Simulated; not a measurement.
# CsPbBr3 (cubic perovskite) from LDA to hybrids

All numbers come from an electronic-structure code. Calculated for a static, non-magnetic cell.

Structure: CsPbBr3 in the cubic perovskite structure, at its r2SCAN minimum. The symmetry is Pm-3m (No. 221, cubic); conventional cell a = 5.943 Å, 41.98 Å³ an atom. Cs is surrounded by 12 Br at 4.20 Å; Pb is surrounded by 6 Br at 2.97 Å; Br is surrounded by 2 Pb at 2.97 Å and 4 Cs at 4.20 Å.

```
Cs Pb Br
1.0
     5.94296    0.00000    0.00000
     0.00000    5.94296    0.00000
     0.00000    0.00000    5.94296
Cs Pb Br
1 1 3
Direct
  0.00000 0.00000 0.00000
  0.50000 0.50000 0.50000
  0.50000 0.50000 0.00000
  0.50000 0.00000 0.50000
  0.00000 0.50000 0.50000
```

Relaxed lattice by functional, symmetry kept:
```json
{"functional": "PBE", "k mesh": "4×4×4", "a (Å)": "6.010", "volume (Å³/atom)": "43.41"}
{"functional": "r2SCAN", "k mesh": "4×4×4", "a (Å)": "5.943", "volume (Å³/atom)": "41.98"}
{"functional": "PBEsol", "k mesh": "4×4×4", "a (Å)": "5.882", "volume (Å³/atom)": "40.71"}
{"functional": "LDA", "k mesh": "4×4×4", "a (Å)": "5.784", "volume (Å³/atom)": "38.70"}
```

On this one geometry the levels give:
```json
{"level": "LDA", "k mesh": "4×4×4", "gap (eV)": "1.52", "kind": "direct", "edges": "R", "least direct gap (eV)": "1.52"}
{"level": "PBE", "k mesh": "4×4×4", "gap (eV)": "1.67", "kind": "direct", "edges": "R", "least direct gap (eV)": "1.67"}
{"level": "PBE+SOC", "k mesh": "4×4×4", "gap (eV)": "0.44", "kind": "direct", "edges": "R", "least direct gap (eV)": "0.44"}
{"level": "r2SCAN", "k mesh": "4×4×4", "gap (eV)": "2.04", "kind": "direct", "edges": "R", "least direct gap (eV)": "2.04"}
{"level": "HSE06", "k mesh": "4×4×4", "gap (eV)": "2.28", "kind": "direct", "edges": "R", "least direct gap (eV)": "2.28"}
{"level": "DDH-PBE0", "k mesh": "4×4×4", "gap (eV)": "2.74", "kind": "direct", "edges": "R", "least direct gap (eV)": "2.74"}
{"level": "PBE0", "k mesh": "4×4×4", "gap (eV)": "2.90", "kind": "direct", "edges": "R", "least direct gap (eV)": "2.90"}
{"level": "Hartree-Fock", "k mesh": "4×4×4", "gap (eV)": "7.24", "kind": "direct", "edges": "R", "least direct gap (eV)": "7.24"}
```
PBE: smearing of 0.02 eV; the others have fixed occupations.
Wave cutoffs: 420 eV, 500 eV (r2SCAN).

The HSE06 gap is direct at R: 2.28 eV. Spin-orbit coupling changes the PBE gap by -1.22 eV, to 0.44 eV.

r2SCAN covers 62 % of the step from PBE to HSE06. For gaps to 0.1 eV, spin-orbit coupling (up to 1.22 eV here) has to be included. Among these functionals the gap stays direct.

Only the levels marked +SOC include spin-orbit coupling.

The meshes of the hybrids are coarse, so their gaps aren't converged to the digits shown.

Run times: 13 timed runs behind this (inputs of 5 atoms) took 1.7 s to 8.7 min of wall time each (median 9.6 s), on 4 threads of Arm Neoverse V2. Among them: LDA single point, 1.7 s; r2SCAN single point, 3.1 s; LDA relaxation, 4.6 s; PBE relaxation, 6.5 s; r2SCAN relaxation, 9.6 s; PBE0 single point, 84 s. Launch command: `dft run input.yaml --threads 4 --pin off --max-ram 7372MiB --backend cpu --events-out ev --progress --plain --runs-dir out`. Each time covers all that its run computed. The hosts were shared with other jobs. The program was a development build.
